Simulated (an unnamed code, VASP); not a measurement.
## Hf2H in VASP and in the unnamed code

INCAR

```
ALGO     = Normal         # electronic algorithm
EDIFF    = 1E-7           # SCF threshold, eV
EDIFFG   = -0.04          # ionic threshold
ENCUT    = 600            # plane-wave cutoff, eV
GGA      = PE             # functional
IBRION   = 2              # ionic algorithm
ISIF     = 3              # what is computed and relaxed
ISMEAR   = 0              # smearing method
LASPH    = T              # aspherical terms in the spheres
LCHARG   = F              # write CHGCAR
LREAL    = F              # projectors in reciprocal space
LWAVE    = F              # write WAVECAR
NELM     = 80             # most SCF steps
NSW      = 90             # ionic steps
PREC     = Accurate       # precision mode
SIGMA    = 0.1            # smearing width, eV
```

KPOINTS

```
k-points
0
Gamma
  6 6 6
```

The input POSCAR:

```
Hf2H
1.0
    0.0000000000      2.9715292600      2.9715292600
    2.9715292600      0.0000000000      2.9715292600
    2.9715292600      2.9715292600      0.0000000000
Hf H
2 1
Direct
    0.0000000000      0.0000000000      0.0000000000
    0.2500000000      0.2500000000      0.2500000000
    0.5000000000      0.5000000000      0.5000000000
```

Input for the unnamed code:

```yaml
crystal:
  lattice:
    - [0.0, 2.97152926, 2.97152926]
    - [2.97152926, 0.0, 2.97152926]
    - [2.97152926, 2.97152926, 0.0]
  atoms:
    - { symbol: Hf, position: [0.0, 0.0, 0.0] }
    - { symbol: Hf, position: [0.25, 0.25, 0.25] }
    - { symbol: H, position: [0.5, 0.5, 0.5] }
basis:
  ecutwfc: 420
kpoints:
  mp_grid: { grid: [6, 6, 6] }
hamiltonian:
  xc: pbe
scf:
  occupations: { method: gaussian, width: 0.1 }
  lower_state_search: "off"
output:
  forces: true
  stress: true
  eigenvalues: true
relax:
  adjacent_minimum: "off"
  f_tol: 0.04
  max_steps: 70
  cell: { stress_tol: 0.4 }
```

Alike in both runs: task relaxation of cell and atoms; functional PBE; k mesh 6 × 6 × 6; occupations gaussian, width 0.1 eV; no spin polarisation.

|  | VASP | unnamed code |
| --- | --- | --- |
| version | VASP 6.6.1 | unnamed code |
| potentials or method | VASP PAW PBE potentials, release 64 (Hf_pv, H) | scalar-relativistic, plane waves, PAW |
| plane-wave cutoff (eV) | 600 | 420 |
| valence electrons in the cell | 21 | 53 |

VASP gave:

| Property | Result |
| --- | --- |
| gap on the k mesh at the Fermi level, each at its own relaxed structure (eV) | none |
| relaxed volume (Å³/atom) | 22.36 |
| relaxed cell length with the largest relative difference (Å) | 4.561 |
| energy change over the relaxation (meV/atom) | -191 |

**Question.** Which values does the unnamed code return?

**Answer.** gap on the k mesh at the Fermi level, each at its own relaxed structure (eV): none; relaxed volume (Å³/atom): 22.37; relaxed cell length with the largest relative difference (Å): 4.561; energy change over the relaxation (meV/atom): -202.

A gap of «none» marks a metal or a gap that the smearing closes. The two sets of potentials don't hold the same shells in valence.

Caveats: the volume moved by over 15 % (VASP). Spin-orbit coupling is left out, which matters for the levels of Hf.

Cost of the runs:

- unnamed code: 18 s of wall time on 1 thread of an Arm Neoverse V1, started by `dft run input.yaml --threads 1 --pin off --max-ram 2560MiB --backend cpu --events-out ev --progress --plain --runs-dir out`.

Each time is that of a single run on a shared host, so it is rough. The unnamed code's time covers its whole relaxation, of 5 steps. The unnamed code was a development build. These times show the scale of the cost.
